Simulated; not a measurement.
The elements of this relaxed trial crystal are hidden behind letters.

```
lattice vectors (Å)
   4.2314    0.0000    0.0000
   0.0000    4.2314    0.0000
   0.0000    0.0000    7.1712
fractional positions
X 0.0000 0.5000 0.5861
X 0.5000 0.0000 0.5861
Z 0.0000 0.5000 0.9838
Z 0.5000 0.0000 0.9838
Z 0.0000 0.0000 0.2194
```

These are results of an electronic-structure code, DFT PBE, scalar-relativistic, plane waves, PAW, not measurements. Cutoff 420 eV, Γ-centred 8×8×6 mesh (5-atom cell), Gaussian smearing of 0.10 eV, no spin polarisation.

| Property | Result |
| --- | --- |
| Space group | P4mm (No. 99) |
| Conventional cell | a = 4.231 Å, c = 7.171 Å |
| Volume per atom | 25.68 Å³ |
| Density | 5.89 g/cm³ |
| Formation energy | +0.25 eV/atom |
| Gap on the 8×8×6 mesh of the 5-atom cell | 0 eV (a metal) |

Energies are uncorrected and count from the elements' standard states at the same level.

**Question.** X is a p-block element of period 5 and Z is a p-block element of period 4. Which elements are they?

**Answer.** X = Sn, Z = Ge, so the formula is Sn2Ge3. Density times volume gives a mean mass of 5.89 × 25.68/1.6605 = 91.1 u per atom, and this set has 91.1 u. Sn is surrounded by 1 Ge at 2.85 Å, 4 Sn at 2.99 Å and 2 Ge at 3.37 Å; Ge on a site of symmetry 2mm has 2 Ge at 2.71 Å, 1 Sn at 2.85 Å and 4 Ge at 2.99 Å; Ge on a site of symmetry 4mm is surrounded by 4 Ge at 2.71 Å and 4 Sn at 3.37 Å. Other sets within the hints have nearly the same mass, so mass alone doesn't settle it; this one was computed.

Symmetry constrained the relaxation, so the result can be a saddle point. Another cell of the same search, in R-3m, lies 87 meV/atom lower, so this cell isn't the stable form at this level.

Cost: 3 of the runs behind this (PBE cell relaxation; inputs of 5 atoms) needed 34 s to 3.1 min of wall time each, on one thread of Intel Xeon 6975P-C (Granite Rapids). Launch command: `dft run input.yaml --threads 1 --pin off --max-ram 2560MiB --backend cpu --events-out ev --progress --plain --runs-dir out`. The hosts were shared, and the program was a development build.
